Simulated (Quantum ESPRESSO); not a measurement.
# HfGe (Pm-3m) in Quantum ESPRESSO: a series of runs

One crystal, HfGe, is run at these levels: BP86+D3(BJ), PBEsol+D3(BJ), revPBE; tasks: single point, relaxation of cell and atoms.

All numbers are computed with Quantum ESPRESSO 7.5; they aren't measurements. Logs are shortened: lines on timing, memory, paths and dates and some standing lists are left out, and cuts for length are marked.

## (1) Starting point

The structure is cubic, space group Pm-3m (No. 221). The conventional cell has a = 3.596 Å, b = 3.596 Å, c = 3.596 Å, α = 90.00°, β = 90.00°, γ = 90.00°. Around Hf (site symmetry m-3m) lie 8 Ge at 3.11 Å. Around Ge (site symmetry m-3m) lie 8 Hf at 3.11 Å.

The cell was built by a generator and needn't be a form met in nature.

## (2) Single point, BP86+D3(BJ)

Input file run.py:

```python
import numpy as np
from ase.calculators.espresso import Espresso, EspressoProfile
from ase.io import read

atoms = read('HfGe.xyz')

input_data = {
    'control': {'calculation': 'scf', 'prefix': 'pwscf', 'outdir': './tmp', 'tprnfor': True, 'tstress': True, 'disk_io': 'nowf'},
    'system': {'ecutwfc': 45.0, 'ecutrho': 360.0, 'nbnd': 20, 'input_dft': 'bp', 'occupations': 'smearing', 'smearing': 'gaussian', 'degauss': 0.00183747, 'vdw_corr': 'grimme-d3', 'dftd3_version': 4},
    'electrons': {'conv_thr': 4e-10, 'electron_maxstep': 120, 'mixing_beta': 0.5},
}
pseudopotentials = {'Ge': 'ge_pbe_v1.4.uspp.F.UPF', 'Hf': 'hf_pbe_v1.uspp.F.UPF'}
profile = EspressoProfile(command='pw.x', pseudo_dir='pseudo')
dft = Espresso(profile=profile, input_data=input_data, pseudopotentials=pseudopotentials, kpts=(7, 7, 7), koffset=(0, 0, 0))
atoms.calc = dft

print(f'energy {atoms.get_potential_energy():.8f} eV')
print('forces (eV/A)')
print(np.round(atoms.get_forces(), 6))
print('stress (eV/A^3, Voigt)')
print(np.round(atoms.get_stress(), 8))
print(f'Fermi level {dft.get_fermi_level():.4f} eV')
```

Input file HfGe.xyz:

```xyz
2
Lattice="3.5957693100 0.0000000000 0.0000000000 0.0000000000 3.5957693100 0.0000000000 0.0000000000 0.0000000000 3.5957693100" Properties=species:S:1:pos:R:3 pbc="T T T"
Hf     0.0000000000      0.0000000000      0.0000000000
Ge     1.7978846550      1.7978846550      1.7978846550
```

Potentials or basis: GBRV 1.5 PBE.

On the command line:

```
> OMP_NUM_THREADS=1 python run.py
```

Standard output:

```text
energy -5080.49798483 eV
forces (eV/A)
[[0. 0. 0.]
 [0. 0. 0.]]
stress (eV/A^3, Voigt)
[ 0.13523635  0.13523635  0.13523635 -0.         -0.         -0.        ]
Fermi level 11.1341 eV
```

espresso.pwi:

```text
&CONTROL
   calculation      = 'scf'
   tstress          = .true.
   tprnfor          = .true.
   outdir           = './tmp'
   prefix           = 'pwscf'
   disk_io          = 'nowf'
   pseudo_dir       = 'pseudo'
/
&SYSTEM
   nbnd             = 20
   ecutwfc          = 45.0
   ecutrho          = 360.0
   occupations      = 'smearing'
   degauss          = 0.00183747
   smearing         = 'gaussian'
   input_dft        = 'bp'
   vdw_corr         = 'grimme-d3'
   dftd3_version    = 4
   ntyp             = 2
   nat              = 2
   ibrav            = 0
/
&ELECTRONS
   electron_maxstep = 120
   conv_thr         = 4e-10
   mixing_beta      = 0.5
/
&IONS
/
&CELL
/
&FCP
/
&RISM
/
ATOMIC_SPECIES
Hf 178.49 hf_pbe_v1.uspp.F.UPF
Ge 72.63 ge_pbe_v1.4.uspp.F.UPF

K_POINTS automatic
7 7 7  0 0 0

CELL_PARAMETERS angstrom
3.59576931000000 0.00000000000000 0.00000000000000
0.00000000000000 3.59576931000000 0.00000000000000
0.00000000000000 0.00000000000000 3.59576931000000

ATOMIC_POSITIONS angstrom
Hf 0.0000000000 0.0000000000 0.0000000000  
Ge 1.7978846550 1.7978846550 1.7978846550
```

espresso.pwo:

```text
This program is part of the open-source Quantum ESPRESSO suite
     for quantum simulation of materials; please cite
         "P. Giannozzi et al., J. Phys.:Condens. Matter 21 395502 (2009);
         "P. Giannozzi et al., J. Phys.:Condens. Matter 29 465901 (2017);
         "P. Giannozzi et al., J. Chem. Phys. 152 154105 (2020);
     in publications or presentations arising from this work. More details at

Warning: card &CELL ignored
Warning: card &FCP ignored
Warning: card &RISM ignored

     IMPORTANT: XC functional enforced from input :
     Exchange-correlation= BP
                           (   1   1   1   1   0   0   0)
     Any further DFT definition will be discarded
     Please, verify this is what you really want

     Message from routine setup:
     using ibrav=0 with symmetry is DISCOURAGED, use correct ibrav instead

     G-vector sticks info
     --------------------
     sticks:   dense  smooth     PW     G-vecs:    dense   smooth      PW
     Sum        1321     665    193                36257    12893    2103

     Using Slab Decomposition

     bravais-lattice index     =            0
     lattice parameter (alat)  =       6.7950  a.u.
     unit-cell volume          =     313.7416 (a.u.)^3
     number of atoms/cell      =            2
     number of atomic types    =            2
     number of electrons       =        26.00
     number of Kohn-Sham states=           20
     kinetic-energy cutoff     =      45.0000  Ry
     charge density cutoff     =     360.0000  Ry
     scf convergence threshold =      4.0E-10
     mixing beta               =       0.5000
     number of iterations used =            8  plain     mixing
     Exchange-correlation= BP
                           (   1   1   1   1   0   0   0)

     celldm(1)=   6.795019  celldm(2)=   0.000000  celldm(3)=   0.000000
     celldm(4)=   0.000000  celldm(5)=   0.000000  celldm(6)=   0.000000

     crystal axes: (cart. coord. in units of alat)
               a(1) = (   1.000000   0.000000   0.000000 )
               a(2) = (   0.000000   1.000000   0.000000 )
               a(3) = (   0.000000   0.000000   1.000000 )

     reciprocal axes: (cart. coord. in units 2 pi/alat)
               b(1) = (  1.000000  0.000000  0.000000 )
               b(2) = (  0.000000  1.000000  0.000000 )
               b(3) = (  0.000000  0.000000  1.000000 )

     PseudoPot. # 1 for Hf read from file:
     hf_pbe_v1.uspp.F.UPF
     Pseudo is Ultrasoft + core correction, Zval = 12.0
     Generated by new atomic code, or converted to UPF format
     Using radial grid of  921 points,  8 beta functions with:
                l(1) =   0
                l(2) =   0
                l(3) =   0
                l(4) =   1
                l(5) =   1
                l(6) =   2
                l(7) =   2
                l(8) =   3
     Q(r) pseudized with  6 coefficients,  rinner =    1.200   1.200   1.200
                                                       1.200   1.200   1.200
                                                       1.200

     PseudoPot. # 2 for Ge read from file:
     ge_pbe_v1.4.uspp.F.UPF
     Pseudo is Ultrasoft + core correction, Zval = 14.0
     Generated by new atomic code, or converted to UPF format
     Using radial grid of  873 points,  6 beta functions with:
                l(1) =   0
                l(2) =   0
                l(3) =   1
                l(4) =   1
                l(5) =   2
                l(6) =   2
     Q(r) pseudized with  8 coefficients,  rinner =    1.400   1.400   1.400
                                                       1.400   1.400

     atomic species   valence    mass     pseudopotential
     Hf               12.00   178.49000     Hf( 1.00)
     Ge               14.00    72.63000     Ge( 1.00)

     48 Sym. Ops., with inversion, found

   Cartesian axes

     site n.     atom                  positions (alat units)
         1        Hf     tau(   1) = (   0.0000000   0.0000000   0.0000000  )
         2        Ge     tau(   2) = (   0.5000000   0.5000000   0.5000000  )

     --------------------------------------------
     DFT-D3 Dispersion Correction (3-body terms):
     --------------------------------------------
       Reference C6 values for interpolation:

         atom   Coordination number   C6
         Ge         0.000           727.09
         Ge         0.943           633.70
         Ge         1.945           573.31
         Ge         2.919           459.90
         Ge         3.897           360.58
         Hf         0.000          2882.48
         Hf         1.925          1560.77
         Hf         3.884           841.95

       Values used:

         atom   Coordination number  R0_AB[au]  C6      C8
         Hf         9.170            4.011    841.95 170130.07
         Ge         5.918            3.649    360.58  33210.59

         Molecular C6 ( Ry / a.u.^6 ) =      2303.12

     number of k points=    20  Gaussian smearing, width (Ry)=  0.0018
                       cart. coord. in units 2pi/alat
        k(    1) = (   0.0000000   0.0000000   0.0000000), wk =   0.0058309
        k(    2) = (   0.0000000   0.0000000   0.1428571), wk =   0.0349854
        k(    3) = (   0.0000000   0.0000000   0.2857143), wk =   0.0349854
        k(    4) = (   0.0000000   0.0000000   0.4285714), wk =   0.0349854
        k(    5) = (   0.0000000   0.1428571   0.1428571), wk =   0.0699708
        k(    6) = (   0.0000000   0.1428571   0.2857143), wk =   0.1399417
[... 12 lines left out ...]
        k(   19) = (   0.2857143   0.4285714   0.4285714), wk =   0.1399417
        k(   20) = (   0.4285714   0.4285714   0.4285714), wk =   0.0466472

     Dense  grid:    36257 G-vectors     FFT dimensions: (  45,  45,  45)

     Smooth grid:    12893 G-vectors     FFT dimensions: (  30,  30,  30)

     Check: negative core charge=   -0.000002

     Initial potential from superposition of free atoms

     starting charge      23.9991, renormalised to      26.0000

     negative rho (up, down):  1.166E-01 0.000E+00
     Starting wfcs are   22 randomized atomic wfcs

     Self-consistent Calculation

     iteration #  1     ecut=    45.00 Ry     beta= 0.50
     Davidson diagonalization with overlap
     ethr =  1.00E-02,  avg # of iterations =  3.2

     negative rho (up, down):  1.109E-01 0.000E+00

     total energy              =    -372.20961714 Ry
     estimated scf accuracy    <       4.01676904 Ry

     iteration #  2     ecut=    45.00 Ry     beta= 0.50
     Davidson diagonalization with overlap
     ethr =  1.00E-02,  avg # of iterations =  2.0

     negative rho (up, down):  1.111E-01 0.000E+00

     total energy              =    -373.32141729 Ry
     estimated scf accuracy    <       0.30486593 Ry
[... 55 lines left out ...]
     iteration #  9     ecut=    45.00 Ry     beta= 0.50
     Davidson diagonalization with overlap
     ethr =  2.81E-10,  avg # of iterations =  2.0

     negative rho (up, down):  1.124E-01 0.000E+00

     total energy              =    -373.40974718 Ry
     estimated scf accuracy    <          4.2E-09 Ry

     iteration # 10     ecut=    45.00 Ry     beta= 0.50
     Davidson diagonalization with overlap
     ethr =  1.62E-11,  avg # of iterations =  2.5

     negative rho (up, down):  1.124E-01 0.000E+00

     End of self-consistent calculation

          k = 0.0000 0.0000 0.0000 (  1575 PWs)   bands (ev):

   -51.6703 -20.2041 -20.2041 -20.2041 -12.9866 -12.9866 -12.9815 -12.9815
   -12.9815   0.8745  10.1239  10.1239  12.6056  12.6056  12.6056  13.8643
    13.8703  13.8703  13.8703  21.2626

          k = 0.0000 0.0000 0.1429 (  1607 PWs)   bands (ev):

   -51.6697 -20.2265 -20.2024 -20.2024 -12.9864 -12.9834 -12.9820 -12.9820
   -12.9813   1.1149   9.4417  10.2316  11.9197  12.0011  12.0011  13.9117
    14.6478  14.6478  15.4566  20.2594

          k = 0.0000 0.0000 0.2857 (  1598 PWs)   bands (ev):

   -51.6683 -20.2758 -20.1985 -20.1985 -12.9860 -12.9830 -12.9830 -12.9811
   -12.9763   1.7846   7.5629  10.4993  11.2681  11.2681  12.8201  14.0074
    15.9552  15.9552  16.8608  18.7434
[... 91 lines left out ...]
          k = 0.2857 0.4286 0.4286 (  1606 PWs)   bands (ev):

   -51.6622 -20.2944 -20.2941 -20.2532 -12.9894 -12.9868 -12.9867 -12.9679
   -12.9624   3.9694   8.0638   8.1263   9.7129  11.4536  13.0119  13.1681
    15.4344  15.9962  17.4676  18.3959

          k = 0.4286 0.4286 0.4286 (  1598 PWs)   bands (ev):

   -51.6611 -20.2905 -20.2902 -20.2902 -12.9881 -12.9872 -12.9872 -12.9623
   -12.9623   4.5836   7.8842   7.8842   8.3934  12.9614  13.5168  13.5168
    15.8730  15.8730  17.0449  17.9981

     the Fermi energy is    11.1341 ev

!    total energy              =    -373.40974718 Ry
     estimated scf accuracy    <          9.3E-11 Ry
     smearing contrib. (-TS)   =      -0.00013785 Ry
     internal energy E=F+TS    =    -373.40960933 Ry

     The total energy is F=E-TS. E is the sum of the following terms:
     one-electron contribution =    -148.59859992 Ry
     hartree contribution      =      91.39726818 Ry
     xc contribution           =    -134.45512165 Ry
     ewald contribution        =    -181.62297884 Ry
     DFT-D3 Dispersion         =      -0.13017710 Ry

     convergence has been achieved in  10 iterations

     negative rho (up, down):  1.124E-01 0.000E+00

     Forces acting on atoms (cartesian axes, Ry/au):

     atom    1 type  1   force =     0.00000000    0.00000000    0.00000000
     atom    2 type  2   force =     0.00000000    0.00000000    0.00000000

     Total force =     0.000000     Total SCF correction =     0.000000

     Computing stress (Cartesian axis) and pressure

     negative rho (up, down):  1.124E-01 0.000E+00
          total   stress  (Ry/bohr**3)                   (kbar)     P=     -216.67
  -0.00147291   0.00000000   0.00000000         -216.67        0.00        0.00
   0.00000000  -0.00147291   0.00000000            0.00     -216.67        0.00
   0.00000000   0.00000000  -0.00147291            0.00        0.00     -216.67

=------------------------------------------------------------------------------=
   JOB DONE.
=------------------------------------------------------------------------------=
```

Run time: 15 s. Hardware: 1 thread of Intel Xeon 6975P-C (Granite Rapids), shared host; peak memory 0.3 GiB.

Results:

```yaml
Free_energy: -5080.4984 eV
Pressure: -21.7 GPa
Band_gap_on_the_k_mesh: none (metal or under the smearing width)
```

Caveat: the potentials were made for another functional, which shifts forces and pressure; so large a pressure means that the cell lies far from this level's equilibrium, or that cutoff or potentials fall short; pairwise dispersion overbinds metals, which lowers pressure and volume. Spin-orbit coupling is left out, which matters for the levels of Hf.

(Part 1 of 2 ends here.)
